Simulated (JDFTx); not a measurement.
The system is CuO.

```
Cu O
1.0
     2.55255    0.00000    0.00000
     0.00000    2.55255    0.00000
     0.00000    0.00000    2.55255
Cu O
1 1
Direct
  0.00000 0.00000 0.00000
  0.50000 0.50000 0.50000
```

Measurements of this composition are mostly on another form, of space group No. 15.

| Quantity | Value |
| --- | --- |
| Program | JDFTx 1.7.0 (patched build) |
| Task | relaxation of cell and atoms |
| Functional | PBE |
| Potentials or basis | SG15-PBE-1.2 with smoothed tails |
| Cutoff | 1361 eV |
| Density cutoff | 10885 eV |
| k mesh | 6 × 6 × 6 |
| Occupations | fermi-dirac, width 0.05 eV |
| Spin | no spin polarisation |

At the start: pressure 20.8 GPa; volume 8.32 Å³/atom.

How do energy, volume and symmetry change on relaxing?

Over 7 steps the energy falls by 49.6 meV/atom and the volume is 9.16 Å³/atom (+10.1 %); space group Pm-3m (No. 221, to 0.05 Å).

Step by step:
| step | energy change (eV) | largest force (eV/Å) | pressure (GPa) | volume (Å³) |
| --- | --- | --- | --- | --- |
| 1 | 0.0000 | 0.0000 | 20.75 | 16.63 |
| 2 | -0.0206 | 0.0000 | 18.10 | 16.80 |
| 3 | -0.0971 | 0.0000 | 2.54 | 18.05 |
| 4 | -0.0991 | 0.0000 | 0.43 | 18.27 |
| 5 | -0.0991 | 0.0000 | 0.06 | 18.30 |
| 6 | -0.0991 | 0.0000 | 0.01 | 18.31 |
| 7 | -0.0991 | 0.0000 | 0.00 | 18.31 |

Final structure:
```yaml
crystal:
  lattice:
    - [2.63573, 0.00000, 0.00000]
    - [0.00000, 2.63573, 0.00000]
    - [0.00000, 0.00000, 2.63573]
  atoms:
    - { symbol: Cu, position: [0.00000, 0.00000, 0.00000] }
    - { symbol: O, position: [0.50000, 0.50000, 0.50000] }
```

Caveat: the k mesh is coarse (spacing up to 0.41 Å⁻¹), so the values aren't converged; the plane waves are those of the starting cell, so after so large a change of volume the result is rough; an odd number of electrons without spin polarisation forces a metal; a magnetic or distorted state may lie lower; the run has no spin polarisation.

Time and hardware: the PBE cell relaxation behind this (2 atoms in its input) took 1.8 min of wall time on one thread of Arm Neoverse V1. Launch command: `jdftx -c 1 -i CuO.in -o CuO.out`. The host was shared with other jobs, which can slow a run.
